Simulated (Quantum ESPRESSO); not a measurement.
# Simulated XPS, UPS and emission spectra of KZnF3, part 3 of 21

Wanted: projected DOS of KZnF3, weighted into photoemission and X-ray emission spectra, at several levels of theory.

Quantum ESPRESSO 7.5; DFT, PBE, plane waves, ultrasoft GBRV pseudopotentials, scalar-relativistic (the session's first sound run).

So far, pressure (GPa): step 2 (the base run: self-consistent run) 3.95.

## (4) Projected DOS and spectra

projwfc.x splits the states by atom and shell, which the spectra need, since each shell has its own cross section.

projwfc.in

```
&projwfc
  prefix = 'pes'
  outdir = './tmp'
  filpdos = 'pes'
  ngauss = 0
  degauss = 0.00735
  DeltaE = 0.05
  Emin = -29.18
  Emax = 18.82
/
```

Command:

```bash
OMP_NUM_THREADS=1 mpirun -n 4 projwfc.x -nk 4 -in projwfc.in > projwfc.out
```

The log of the run:

```text
[banner, memory and clock lines left out]
Program PROJWFC v.7.5 starts

          URL

     ./tmp/pes.save/

     IMPORTANT: XC functional enforced from input :
     Exchange-correlation= PBE
                           (   1   4   3   4   0   0   0)
     Any further DFT definition will be discarded
     Please, verify this is what you really want

     G-vector sticks info

     Gaussian broadening (read from input): ngauss,degauss=   0    0.007350

     Calling projwave ....

  Problem Sizes
  natomwfc =           33
  nbnd     =           39
  nkstot   =           56
  npwx     =         1936
  nkb      =           60

     Atomic states used for projection
     (read from pseudopotential files):

     state #   1: atom   1 (Zn ), wfc  1 (l=0 m= 1)
     state #   2: atom   1 (Zn ), wfc  2 (l=1 m= 1)
     state #   3: atom   1 (Zn ), wfc  2 (l=1 m= 2)
     state #   4: atom   1 (Zn ), wfc  2 (l=1 m= 3)
     state #   5: atom   1 (Zn ), wfc  3 (l=2 m= 1)
     state #   6: atom   1 (Zn ), wfc  3 (l=2 m= 2)
     state #   7: atom   1 (Zn ), wfc  3 (l=2 m= 3)
     state #   8: atom   1 (Zn ), wfc  3 (l=2 m= 4)
     state #   9: atom   1 (Zn ), wfc  3 (l=2 m= 5)
     state #  10: atom   1 (Zn ), wfc  4 (l=0 m= 1)
     state #  11: atom   1 (Zn ), wfc  5 (l=1 m= 1)
     state #  12: atom   1 (Zn ), wfc  5 (l=1 m= 2)
     state #  13: atom   1 (Zn ), wfc  5 (l=1 m= 3)
     state #  14: atom   2 (K  ), wfc  1 (l=0 m= 1)
     state #  15: atom   2 (K  ), wfc  2 (l=1 m= 1)
     state #  16: atom   2 (K  ), wfc  2 (l=1 m= 2)
     state #  17: atom   2 (K  ), wfc  2 (l=1 m= 3)
     state #  18: atom   2 (K  ), wfc  3 (l=0 m= 1)
     state #  19: atom   2 (K  ), wfc  4 (l=1 m= 1)
     state #  20: atom   2 (K  ), wfc  4 (l=1 m= 2)
     state #  21: atom   2 (K  ), wfc  4 (l=1 m= 3)
     state #  22: atom   3 (F  ), wfc  1 (l=0 m= 1)
     state #  23: atom   3 (F  ), wfc  2 (l=1 m= 1)
     state #  24: atom   3 (F  ), wfc  2 (l=1 m= 2)
     state #  25: atom   3 (F  ), wfc  2 (l=1 m= 3)
     state #  26: atom   4 (F  ), wfc  1 (l=0 m= 1)
     state #  27: atom   4 (F  ), wfc  2 (l=1 m= 1)
     state #  28: atom   4 (F  ), wfc  2 (l=1 m= 2)
     state #  29: atom   4 (F  ), wfc  2 (l=1 m= 3)
     state #  30: atom   5 (F  ), wfc  1 (l=0 m= 1)
     state #  31: atom   5 (F  ), wfc  2 (l=1 m= 1)
     state #  32: atom   5 (F  ), wfc  2 (l=1 m= 2)
     state #  33: atom   5 (F  ), wfc  2 (l=1 m= 3)

 k =   0.0000000000  0.0000000000  0.0000000000
==== e(   1) =  -117.52761 eV ====
     psi = 0.985*[#   1]+0.014*[#  18]+0.001*[#  10]
    |psi|^2 = 1.000
==== e(   2) =   -71.74497 eV ====
     psi = 0.333*[#   2]+0.333*[#   3]+0.333*[#   4]
    |psi|^2 = 1.000
==== e(   3) =   -71.74497 eV ====
     psi = 0.333*[#   2]+0.333*[#   3]+0.333*[#   4]
    |psi|^2 = 1.000
==== e(   4) =   -71.74497 eV ====
     psi = 0.333*[#   2]+0.333*[#   3]+0.333*[#   4]
    |psi|^2 = 1.000
==== e(   5) =   -22.25122 eV ====
     psi = 0.964*[#  14]+0.024*[#  18]+0.011*[#  10]
    |psi|^2 = 1.000
==== e(   6) =   -16.76212 eV ====
     psi = 0.256*[#  22]+0.256*[#  26]+0.256*[#  30]+0.135*[#  18]+0.082*[#  10]
          +0.014*[#  14]+0.001*[#   1]
    |psi|^2 = 1.000
==== e(   7) =   -16.13381 eV ====
     psi = 0.326*[#  22]+0.326*[#  26]+0.326*[#  30]+0.010*[#   5]+0.010*[#   8]

    |psi|^2 = 0.999
==== e(   8) =   -16.13381 eV ====
     psi = 0.326*[#  22]+0.326*[#  26]+0.326*[#  30]+0.010*[#   5]+0.010*[#   8]

    |psi|^2 = 0.999
==== e(   9) =    -5.73011 eV ====
     psi = 0.319*[#  15]+0.319*[#  16]+0.319*[#  17]+0.007*[#  19]+0.007*[#  20]
          +0.007*[#  21]+0.003*[#  23]+0.003*[#  24]+0.003*[#  27]+0.003*[#  29]
          +0.003*[#  32]+0.003*[#  33]+0.001*[#  11]+0.001*[#  12]+0.001*[#  13]

    |psi|^2 = 1.000
==== e(  10) =    -5.73011 eV ====
     psi = 0.319*[#  15]+0.319*[#  16]+0.319*[#  17]+0.007*[#  19]+0.007*[#  20]
          +0.007*[#  21]+0.003*[#  23]+0.003*[#  24]+0.003*[#  27]+0.003*[#  29]
          +0.003*[#  32]+0.003*[#  33]+0.001*[#  11]+0.001*[#  12]+0.001*[#  13]

    |psi|^2 = 1.000
==== e(  11) =    -5.73011 eV ====
     psi = 0.319*[#  15]+0.319*[#  16]+0.319*[#  17]+0.007*[#  19]+0.007*[#  20]
          +0.007*[#  21]+0.003*[#  23]+0.003*[#  24]+0.003*[#  27]+0.003*[#  29]
          +0.003*[#  32]+0.003*[#  33]+0.001*[#  11]+0.001*[#  12]+0.001*[#  13]

    |psi|^2 = 1.000
==== e(  12) =     0.70001 eV ====
     psi = 0.221*[#  25]+0.221*[#  28]+0.221*[#  31]+0.039*[#  11]+0.039*[#  12]
          +0.039*[#  13]+0.034*[#  23]+0.034*[#  24]+0.034*[#  27]+0.034*[#  29]
          +0.034*[#  32]+0.034*[#  33]+0.004*[#  15]+0.004*[#  16]+0.004*[#  17]

    |psi|^2 = 0.999
==== e(  13) =     0.70001 eV ====
     psi = 0.221*[#  25]+0.221*[#  28]+0.221*[#  31]+0.039*[#  11]+0.039*[#  12]
          +0.039*[#  13]+0.034*[#  23]+0.034*[#  24]+0.034*[#  27]+0.034*[#  29]
          +0.034*[#  32]+0.034*[#  33]+0.004*[#  15]+0.004*[#  16]+0.004*[#  17]

    |psi|^2 = 0.999
==== e(  14) =     0.70001 eV ====
     psi = 0.221*[#  25]+0.221*[#  28]+0.221*[#  31]+0.039*[#  11]+0.039*[#  12]
          +0.039*[#  13]+0.034*[#  23]+0.034*[#  24]+0.034*[#  27]+0.034*[#  29]
          +0.034*[#  32]+0.034*[#  33]+0.004*[#  15]+0.004*[#  16]+0.004*[#  17]

    |psi|^2 = 0.999
==== e(  15) =     1.36201 eV ====
     psi = 0.333*[#   6]+0.333*[#   7]+0.333*[#   9]
    |psi|^2 = 0.999
==== e(  16) =     1.36201 eV ====
     psi = 0.333*[#   6]+0.333*[#   7]+0.333*[#   9]
    |psi|^2 = 0.999
[...]
psi = 0.333*[#   6]+0.333*[#   7]+0.333*[#   9]
[...]
psi = 0.489*[#   5]+0.489*[#   8]+0.007*[#  22]+0.007*[#  26]+0.007*[#  30]

[...]
psi = 0.489*[#   5]+0.489*[#   8]+0.007*[#  22]+0.007*[#  26]+0.007*[#  30]

[...]
psi = 0.166*[#  23]+0.166*[#  24]+0.166*[#  27]+0.166*[#  29]+0.166*[#  32]
          +0.166*[#  33]
[...]
psi = 0.166*[#  23]+0.166*[#  24]+0.166*[#  27]+0.166*[#  29]+0.166*[#  32]
          +0.166*[#  33]
[...]
psi = 0.166*[#  23]+0.166*[#  24]+0.166*[#  27]+0.166*[#  29]+0.166*[#  32]
          +0.166*[#  33]
[...]
psi = 0.122*[#  23]+0.122*[#  24]+0.122*[#  27]+0.122*[#  29]+0.122*[#  32]
          +0.122*[#  33]+0.083*[#  25]+0.083*[#  28]+0.083*[#  31]+0.003*[#  19]
          +0.003*[#  20]+0.003*[#  21]+0.002*[#  15]+0.002*[#  16]+0.002*[#  17]

[...]
psi = 0.122*[#  23]+0.122*[#  24]+0.122*[#  27]+0.122*[#  29]+0.122*[#  32]
          +0.122*[#  33]+0.083*[#  25]+0.083*[#  28]+0.083*[#  31]+0.003*[#  19]
          +0.003*[#  20]+0.003*[#  21]+0.002*[#  15]+0.002*[#  16]+0.002*[#  17]

[...]
psi = 0.333*[#   2]+0.333*[#   3]+0.333*[#   4]
[...]
psi = 0.333*[#   2]+0.333*[#   3]+0.333*[#   4]
[...]
psi = 0.333*[#   2]+0.333*[#   3]+0.333*[#   4]
[...]
+0.011*[#  20]+0.011*[#  21]+0.003*[#  10]+0.001*[#  18]
[...]
+0.006*[#  12]+0.006*[#  13]+0.001*[#   1]
[...]
+0.001*[#  21]
[...]
+0.002*[#  33]+0.001*[#  11]+0.001*[#  12]+0.001*[#  13]
[...]
+0.002*[#  32]+0.002*[#  33]
[...]
+0.002*[#  32]+0.002*[#  33]
[...]
+0.002*[#  21]+0.001*[#  18]
[...]
+0.003*[#  15]+0.003*[#  16]+0.003*[#  17]
[...]
+0.003*[#  15]+0.003*[#  16]+0.003*[#  17]
[...]
+0.001*[#  21]
[...]
+0.165*[#  33]
[...]
+0.010*[#   7]+0.010*[#   9]
[...]
+0.010*[#   7]+0.010*[#   9]
[...]
+0.002*[#  15]+0.002*[#  16]+0.002*[#  17]
[...]
+0.002*[#  15]+0.002*[#  16]+0.002*[#  17]
[...]
k =   0.0000000000  0.0000000000  0.3000000000
[...]
+0.003*[#  10]
[...]
+0.006*[#  12]+0.006*[#  13]+0.001*[#   1]
[...]
+0.003*[#  19]+0.003*[#  20]+0.003*[#  21]
[...]
+0.001*[#  13]+0.001*[#  19]+0.001*[#  20]+0.001*[#  21]
[...]
+0.002*[#  17]
[...]
+0.002*[#  15]+0.002*[#  16]+0.002*[#  17]
[...]
+0.165*[#  33]
[...]
+0.010*[#  30]+0.002*[#  19]+0.002*[#  20]+0.002*[#  21]
[...]
+0.003*[#  14]
[...]
+0.001*[#  33]
[...]
k =   0.0000000000  0.0000000000  0.4000000000
[...]
+0.003*[#  27]+0.003*[#  29]+0.003*[#  32]+0.003*[#  33]
[...]
k =   0.0000000000  0.0000000000 -0.5000000000
[...]
+0.011*[#  14]+0.006*[#  22]+0.006*[#  26]+0.006*[#  30]
[...]
+0.135*[#  33]+0.061*[#  25]+0.061*[#  28]+0.061*[#  31]
[...]
+0.135*[#  33]+0.061*[#  25]+0.061*[#  28]+0.061*[#  31]
[...]
+0.022*[#  27]+0.022*[#  29]+0.022*[#  32]+0.022*[#  33]
[...]
+0.003*[#  27]+0.003*[#  29]+0.003*[#  32]+0.003*[#  33]
[...]
k =   0.0000000000  0.1000000000  0.1000000000
[...]
+0.007*[#  12]+0.007*[#  13]+0.007*[#  18]+0.006*[#  10]
[...]
+0.002*[#  29]+0.002*[#  32]+0.002*[#  33]+0.001*[#  10]
[...]
+0.009*[#  33]+0.005*[#  25]+0.005*[#  28]+0.005*[#  31]
[...]
k =   0.0000000000  0.1000000000  0.2000000000
[...]
k =   0.0000000000  0.1000000000  0.3000000000
[...]
k =   0.0000000000  0.1000000000  0.4000000000
[...]
psi = 0.333*[#   2]+0.333*[#   3]+0.333*[#   4]
[...]
psi = 0.333*[#   2]+0.333*[#   3]+0.333*[#   4]
[...]
+0.002*[#  27]+0.002*[#  29]+0.002*[#  32]+0.002*[#  33]
[...]
+0.0
[... cut ...]
[...]
k =   0.3000000000  0.3000000000  0.3000000000
[...]
psi = 0.333*[#   2]+0.333*[#   3]+0.333*[#   4]
[...]
psi = 0.333*[#   2]+0.333*[#   3]+0.333*[#   4]
[...]
psi = 0.333*[#   2]+0.333*[#   3]+0.333*[#   4]
[...]
+0.002*[#  21]
[...]
+0.002*[#  21]
[...]
+0.001*[#  31]
[...]
+0.001*[#  30]
[...]
+0.001*[#  30]
[...]
+0.166*[#  33]
[...]
+0.005*[#  33]+0.003*[#  15]+0.003*[#  16]+0.003*[#  17]
[...]
+0.002*[#  33]+0.001*[#  22]+0.001*[#  26]+0.001*[#  30]
[...]
+0.003*[#  29]+0.003*[#  32]+0.003*[#  33]
[...]
+0.003*[#  28]+0.003*[#  31]+0.002*[#   1]
[...]
+0.002*[#  28]+0.002*[#  31]
[...]
+0.002*[#  28]+0.002*[#  31]
[...]
k =   0.3000000000  0.3000000000  0.4000000000
[...]
psi = 0.333*[#   2]+0.333*[#   3]+0.333*[#   4]
[...]
psi = 0.333*[#   2]+0.333*[#   3]+0.333*[#   4]
[...]
psi = 0.333*[#   2]+0.333*[#   3]+0.333*[#   4]
[...]
+0.004*[#  11]+0.004*[#  12]+0.004*[#  13]
[...]
+0.003*[#  18]+0.002*[#  14]
[...]
+0.001*[#   8]
[...]
+0.020*[#  13]+0.003*[#   5]+0.003*[#   8]
[...]
+0.003*[#  20]+0.003*[#  21]
[...]
+0.001*[#  33]
[...]
+0.001*[#  32]+0.001*[#  33]
[...]
+0.012*[#  10]+0.004*[#  11]+0.004*[#  12]+0.004*[#  13]
[...]
+0.006*[#  11]+0.006*[#  12]+0.006*[#  13]
[...]
+0.001*[#  25]+0.001*[#  28]+0.001*[#  31]
[...]
+0.001*[#  22]+0.001*[#  26]+0.001*[#  30]
[...]
psi = 0.113*[#   6]+0.113*[#   7]+0.113*[#   9]+0.105*[#  23]+0.105*[#  24]
[...]
+0.001*[#   5]+0.001*[#   8]
    |psi|^2 = 0.996
==== e(  21) =     2.95143 eV ====
     psi = 0.153*[#  23]+0.153*[#  24]+0.153*[#  27]+0.153*[#  29]+0.153*[#  32]
[...]
+0.001*[#  26]+0.001*[#  30]
    |psi|^2 = 0.996
==== e(  22) =     3.08102 eV ====
     psi = 0.156*[#  23]+0.156*[#  24]+0.156*[#  27]+0.156*[#  29]+0.156*[#  32]
[...]
+0.004*[#   8]+0.003*[#  11]+0.003*[#  12]+0.003*[#  13]
    |psi|^2 = 0.995
==== e(  23) =     3.21327 eV ====
     psi = 0.164*[#  23]+0.164*[#  24]+0.164*[#  27]+0.164*[#  29]+0.164*[#  32]
          +0.164*[#  33]+0.004*[#   6]+0.004*[#   7]+0.004*[#   9]
    |psi|^2 = 0.997
==== e(  24) =     4.01601 eV ====
     psi = 0.192*[#   5]+0.192*[#   8]+0.174*[#  25]+0.174*[#  28]+0.174*[#  31]
[...]
+0.002*[#  26]+0.002*[#  30]
    |psi|^2 = 0.996
==== e(  25) =     4.36331 eV ====
     psi = 0.195*[#   5]+0.195*[#   8]+0.189*[#  25]+0.189*[#  28]+0.189*[#  31]
          +0.004*[#  11]+0.004*[#  12]+0.004*[#  13]+0.003*[#  23]+0.003*[#  24]
          +0.003*[#  27]+0.003*[#  29]+0.003*[#  32]+0.003*[#  33]+0.002*[#  10]
          +0.002*[#  22]+0.002*[#  26]+0.002*[#  30]
    |psi|^2 = 0.997
==== e(  26) =    12.39052 eV ====
     psi = 0.311*[#  10]+0.076*[#  11]+0.076*[#  12]+0.076*[#  13]+0.040*[#  19]
          +0.040*[#  20]+0.040*[#  21]+0.039*[#  25]+0.039*[#  28]+0.039*[#  31]
          +0.037*[#  22]+0.037*[#  26]+0.037*[#  30]+0.009*[#  18]+0.007*[#  14]
          +0.003*[#  23]+0.003*[#  24]+0.003*[#  27]+0.003*[#  29]+0.003*[#  32]
          +0.003*[#  33]+0.002*[#  15]+0.002*[#  16]+0.002*[#  17]
    |psi|^2 = 0.932
==== e(  27) =    14.08983 eV ====
     psi = 0.163*[#  11]+0.163*[#  12]+0.163*[#  13]+0.029*[#  19]+0.029*[#  20]
          +0.029*[#  21]+0.023*[#  22]+0.023*[#  26]+0.023*[#  30]+0.012*[#  18]
          +0.010*[#  10]+0.006*[#  23]+0.006*[#  24]+0.006*[#  27]+0.006*[#  29]
          +0.006*[#  32]+0.006*[#  33]+0.005*[#  14]+0.005*[#  25]+0.005*[#  28]
          +0.005*[#  31]+0.001*[#  15]+0.001*[#  16]+0.001*[#  17]
    |psi|^2 = 0.726
==== e(  28) =    14.30189 eV ====
     psi = 0.19
```

Run time: 1.6 s. Hardware: 4 MPI ranks of Arm Neoverse V1, shared host.

This step gave:

* zero of energy: valence-band maximum
* gap from the DOS mesh: 3.853 eV
* share of occupied states in no projected shell: 0.002 of the occupied states in the window

The DOS has structure finer than the step of the table below, so its rows give means over 2 eV, whole bins alone (the curve runs from -28.8 to 14.0 eV). Peaks (eV: height): total -27.0: 10.2, -21.0: 16.9, -10.5: 24.1, -2.0: 16.7; F 2p -4.7: 3.00, -4.2: 4.82, -2.0: 12.4, -1.7: 13.3; Zn 3d -5.1: 2.33, -4.7: 2.09, -3.9: 6.32, -2.0: 3.75; K 3p -10.5: 23.4; Zn 4p -21.1: 1.12, 9.1: 0.946, 9.4: 0.995, 11.1: 0.898.

The DOS by E, zero at the valence-band maximum; means over each step; 7 of 10 lines; values in states/eV/cell:

```tsv
E (eV)	total	F 2p	Zn 3d	K 3p	Zn 4p	Zn 4s	K 4p
-26	0.390	4.2e-4	2.5e-5	0	0.0136	1.4e-4	0.0138
-24	0	0	0	0	0	0	0
-22	2.20	4.0e-4	0.0102	0.00104	0.139	0.0388	0.0876
-20	0.800	7.3e-5	0.00952	1.5e-4	0.0341	6.6e-4	0.00310
-18	0	0	0	0	0	0	0
-16	0	0	0	0	0	0	0
-14	0	0	0	0	0	0	0
-12	2.6e-5	0	0	2.5e-5	0	0	0
-10	3.00	0.0324	0.00209	2.91	0.0238	0.00115	0.0242
-8	0	0	0	0	0	0	0
-6	1.39	0.750	0.495	0	0.0136	0.108	0.0142
-4	4.68	1.82	2.67	0	0.110	0.0255	0.0328
-2	7.14	5.38	1.50	0	0.0764	0.0223	0.0669
0	0.785	0.463	0.303	0	0.00753	0.00305	7.0e-4
2	0	0	0	0	0	0	0
4	0.0769	0.00515	4.6e-5	0	0.00392	0.0326	0.00618
6	0.450	0.0690	0.00145	0	0.0390	0.166	0.0753
8	0.777	0.0981	0.00116	0	0.187	0.181	0.0888
10	2.88	0.138	5.1e-4	0	0.635	0.200	0.250
12	3.51	0.0804	4.5e-4	0	0.327	0.186	0.305
```

Simulated valence spectra by photon energy, shown to 13 eV, since a deeper line would dwarf them at some energies; the 100 % can be that line's tail at the edge; this run's widths, added to any smearing of the DOS itself: Gaussian 0.6 eV, Lorentzian 0.2 eV. The intensity by binding energy, zero at the valence-band maximum; values in % of the maximum within 13 eV:

```tsv
binding energy (eV)	21.2 eV	100 eV	1486.7 eV	5950 eV	9251.7 eV
-1	0.783	0.923	0.703	0.411	0.408
0	6.69	8.41	6.79	3.28	2.84
1	20.7	23.2	15.9	8.86	8.68
2	98.0	98.7	53.1	28.0	26.2
3	15.5	24.7	26.2	13.9	12.8
4	37.1	66.8	76.0	34.9	28.9
5	21.6	31.5	31.0	19.2	21.3
6	7.76	8.78	7.26	11.1	17.7
7	0.701	0.985	1.09	1.02	1.28
8	0.328	0.567	0.892	0.837	0.940
9	0.205	0.624	1.60	1.59	1.67
10	-	6.67	25.0	25.0	25.1
11	-	10.0	37.8	37.9	37.9
12	-	0.521	1.69	1.79	1.90
```

Maxima picked by a test of local sharpness, so broad peaks and shoulders can be missing; peaks within 0.45 eV of a curve's cut are left out. Valence peaks, by row:

```tsv
photon energy (eV)	binding energy (eV)	height (% of the maximum within 13 eV)	main shell	its share (%)
21.2	4.135	38.79	F 2p	84.38
21.2	1.935	100	F 2p	96.6
100	27.03	9.159	K 3s	98.88
100	21.08	39.61	F 2s	98.51
100	10.53	26.29	K 3p	96.05
100	4.035	67.05	Zn 3d	62.05
100	1.935	100	F 2p	77.76
1487	27.03	99.22	K 3s	99.5
1487	21.08	189	F 2s	98.75
1487	10.53	100	K 3p	98.72
1487	3.935	76.83	Zn 3d	93.33
1487	1.985	53.24	Zn 3d	70.2
5950	27.03	444.6	K 3s	99.72
5950	21.08	456.1	F 2s	98.61
5950	10.53	100	K 3p	97.5
5950	5.385	20.68	Zn 4s	48.61
5950	3.985	35.05	Zn 3d	85.13
5950	2.085	28.25	Zn 3d	55.45
9252	27.03	735.9	K 3s	99.76
9252	21.08	637.5	F 2s	98.41
9252	10.53	100	K 3p	96.54
9252	5.535	28.65	Zn 4s	75.02
9252	3.985	28.97	Zn 3d	76.77
9252	2.085	26.72	Zn 3d	43.69
```

The intensity has structure finer than the step of the table below, so its rows give means over 1 eV, whole bins alone (the curve runs from -28.8 to 1.39 eV). Peaks (eV: height): Zn L-alpha -3.9: 99.9; F K -4.2: 33.8, -1.9: 99.9.

Shapes are the site's partial DOS without matrix elements, which overweights lines from ligand s bands. Intensity against emission energy less the core level's binding energy, zero at the valence-band maximum; means over each step; values in % of the unpolarised maximum:

```tsv
emission energy less the core level's binding energy (eV)	Zn L-alpha	F K
-28	0.0582	0.0117
-27	0.0657	0.0299
-26	0.0710	0.0132
-25	0.0799	0.0131
-24	0.0940	0.0142
-23	0.124	0.0157
-22	0.289	0.0193
-21	0.837	0.0268
-20	0.291	0.0220
-19	0.173	0.0245
-18	0.173	0.0279
-17	0.191	0.0321
-16	0.219	0.0374
-15	0.257	0.0443
-14	0.308	0.0536
-13	0.379	0.0671
-12	0.482	0.0936
-11	0.676	0.499
-10	0.886	0.410
-9	1.23	0.206
-8	1.97	0.317
-7	3.98	0.741
-6	15.2	7.74
-5	47.8	19.5
-4	89.6	26.7
-3	54.8	17.7
-2	51.0	80.7
-1	26.1	24.7
0	11.8	6.23
```

The spectra weight each projected shell by its atomic cross section (Dirac–Hartree–Slater) and angular factor, for linear light with the analyser at 0° from the polarisation. Broadening, on top of any smearing of the DOS itself: a Gaussian of 0.6 eV and a Lorentzian of 0.2 eV plus 0 times the binding energy (full widths). Curves are cut 10 eV under the photon energy, above any shell that the free atom's threshold puts out of reach, or at the lower edge of the window: 9.5 eV at 21.2 eV, 28.8 eV at 100 eV, 28.8 eV at 1486.7 eV, 28.8 eV at 5950 eV and 28.8 eV at 9251.7 eV. Dipole terms alone, which is rough above 3 keV; no background, satellites or final-state effects.

How the area divides among the shells (%):

```tsv
shell	21.2 eV	100 eV	1486.7 eV	5950 eV	9251.7 eV
Zn 4s	0.0	0.1	0.7	2.4	3.1
Zn 3d	7.7	32.3	31.2	7.2	3.8
K 3s	0.0	2.4	15.0	37.2	43.5
K 3p	0.0	6.8	15.3	8.3	5.8
F 2s	0.0	11.9	32.6	43.2	42.6
F 2p	92.0	46.5	4.8	1.2	0.7
```

Cross sections used, in Mb an electron:

```tsv
shell	21.2 eV	100 eV	1486.7 eV	5950 eV	9251.7 eV
Zn 4s	0.018	0.026	4.0e-4	2.2e-5	7.9e-6
Zn 3d	0.39	0.78	0.0011	5.4e-6	8.4e-7
K 3s	-	0.17	0.0019	7.7e-5	2.4e-5
K 3p	-	0.20	8.2e-4	9.9e-6	2.1e-6
F 2s	-	0.28	0.0014	3.0e-5	8.0e-6
F 2p	2.0	0.42	1.3e-4	6.9e-7	1.2e-7
```

(Part 3 of 21 ends here.)

[Logs are printed without paths, hosts, clocks, repeated set-up lines and the standing remarks that a program may print on its own settings, such as how far it seeks lower states.]

[Hosts, paths, dates, database ids (printed as entryN), source tags and the programs' standing remarks are cut or masked in the printed files.]

[Maps of the electrostatic potential energy from the unnamed code leave out the sawtooth potential of an applied field or a dipole correction, so their vacuum need not be flat; work functions include it.]

[Peak lists hold at most the 14 tallest peaks of each spectrum; further lines can be left out.]
